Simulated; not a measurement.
## Energy ranking of Ta2Ti structures

Computed with DFT PBE, scalar-relativistic, plane waves, PAW. Settings: cutoff 420 eV, Γ-centred meshes spaced at most about 0.3 Å⁻¹, and about 0.25 Å⁻¹ or finer for metals (2π included), Gaussian smearing. Spin is collinear in cells that carry moments; the others ran without spin or lost their moments.

Energies over the elements count from the elements' standard structures at the same level, with no fitted energy shifts.

All energies are static (0 K, no zero-point motion). Larger cells and other orderings weren't all tried, so the list isn't exhaustive. Spin–orbit coupling, which can matter for Ta, is left out. The magnetic state reached may not be the lowest.

Invented guesses were relaxed alike, and ends that match in structure, energy and magnetic state were merged. ΔE counts from the first row. Coordination counts all near atoms (those within 1.25 times the shortest distance at each site; a plus sign parts nearer from farther groups). The ends were matched against large subsets of the Crystallography Open Database and the Materials Project, so a missing match doesn't prove that a structure is unreported.

```tsv
#	reached from	type and space group	atoms	Å³/atom	coordination	ΔE (meV/atom)	gap on mesh (eV)	moments	in databases
1	marcasite type (Pnnm), changed on relaxing	Immm (No. 71)	3	18.1	Ta 12, Ti 12	0	0.00	none	no match
2	ErHg2 type (P6/mmm)	P6/mmm (No. 191)	3	18.4	Ta 5+6, Ti 2+12	64	0.00	parallel, 0.5 μB	no match
3	LuFe2 type (Fd-3m)	cubic Laves (C15), Fd-3m (No. 227)	6	19.2	Ta 6+6, Ti 16	139	0.00	parallel, 0.6 μB	no match
4	Ga2Cu type (P4/mmm)	P4/mmm (No. 123)	3	18.8	Ta 9, Ti 12	286	0.00	none	no match
5	random cell	P6/mmm (No. 191)	3	19.1	Ta 8, Ti 8	410	0.00	none	no match
6	random cell	P6/mmm (No. 191)	3	19.2	Ta 8, Ti 8	429	0.00	none	no match
7	cuprite type (Pn-3m)	cuprite, Pn-3m (No. 224)	6	25.2	Ta 2, Ti 4	2622	0.00	none	no match
```

The lowest: Space group Immm (No. 71), orthorhombic, a = 2.780 Å, b = 4.664 Å, c = 8.386 Å. Around Ti lie 2 Ti at 2.78 Å, 2 Ta at 2.79 Å and 8 Ta at 3.05 Å; Ta has 3 Ta at 2.78–2.80 Å, 1 Ti at 2.79 Å, 4 Ta at 3.05 Å and 4 Ti at 3.05 Å. Its energy over the elements is +0.13 eV/atom. It can't be a ground state, since the elements alone are lower. An observed structure of this formula, if there is one, may be missing.

Space group Immm (No. 71). a = 2.780 Å, b = 4.664 Å, c = 8.386 Å, α = 90.00°, β = 90.00°, γ = 90.00°
| atom | site | symmetry | x | y | z |
| --- | --- | --- | --- | --- | --- |
| Ti | 2a | mmm | 0.0000 | 0.0000 | 0.0000 |
| Ta | 4i | mm2 | 0.5000 | 0.5000 | 0.8330 |

The second: Space group P6/mmm (No. 191), hexagonal, a = 4.798 Å, c = 2.762 Å. Ta has 5 Ta at 2.76–2.77 Å and 6 Ti at 3.10 Å; around Ti lie 2 Ti at 2.76 Å and 12 Ta at 3.10 Å. Counting all near atoms, the first has Ta 12, Ti 12 and the second has Ta 5+6, Ti 2+12. Cells relaxed within their symmetry can be saddle points. Some types were kept out of the candidates beforehand, so the set may lack a known form.
